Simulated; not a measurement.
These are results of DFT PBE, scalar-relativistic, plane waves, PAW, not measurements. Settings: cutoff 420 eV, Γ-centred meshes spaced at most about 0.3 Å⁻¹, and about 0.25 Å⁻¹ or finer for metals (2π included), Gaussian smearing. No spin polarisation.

Temperature and zero-point effects are left out.

Two forms of As3Ru were relaxed alike.

A.

```xyz
8
Lattice="4.1907 -5.5772 0.0000 4.1907 5.5772 0.0000 0.0000 0.0000 4.0133" Properties=species:S:1:pos:R:3 pbc="T T T"
As    4.1907    2.9047    1.0033
As    4.1907   -2.9047    3.0100
As    2.5531    1.0859    1.0033
As    5.8282   -1.0859    3.0100
As    2.5531   -1.0859    3.0100
As    5.8282    1.0859    1.0033
Ru    4.1907   -0.9127    1.0033
Ru    4.1907    0.9127    3.0100
```

B.

```xyz
4
Lattice="0.0000 3.2139 3.2139 3.2139 0.0000 3.2139 3.2139 3.2139 0.0000" Properties=species:S:1:pos:R:3 pbc="T T T"
As    3.2139    3.2139    3.2139
As    1.6070    1.6070    1.6070
As    4.8209    4.8209    4.8209
Ru    0.0000    0.0000    0.0000
```

Question: Which would you expect to be lower, and how large is the difference?

Answer: A is lower, by 0.39 eV/atom. A has space group Cmcm (No. 63), 23.4 Å³/atom and no gap on its mesh; B has the BiF3 (D0_3) type, space group Fm-3m (No. 225), 16.6 Å³/atom and no gap. Counting As atoms around Ru (those within 1.25 times the shortest such distance or 1.15 times the sum of covalent radii; a plus sign parts nearer from farther groups), A has Ru 8 and B has Ru 8+6. A holds As–As units of three or more atoms (shortest 2.45 Å); in B the shortest As–As distance is 2.78 Å, near bonding range too. Both come from invented guesses.

No dispersion correction is applied, so the spacing and binding between layers, chains or molecules are poorly described (Cmcm), and this can change margins and order among such cells. Cells relaxed within their symmetry can be saddle points.
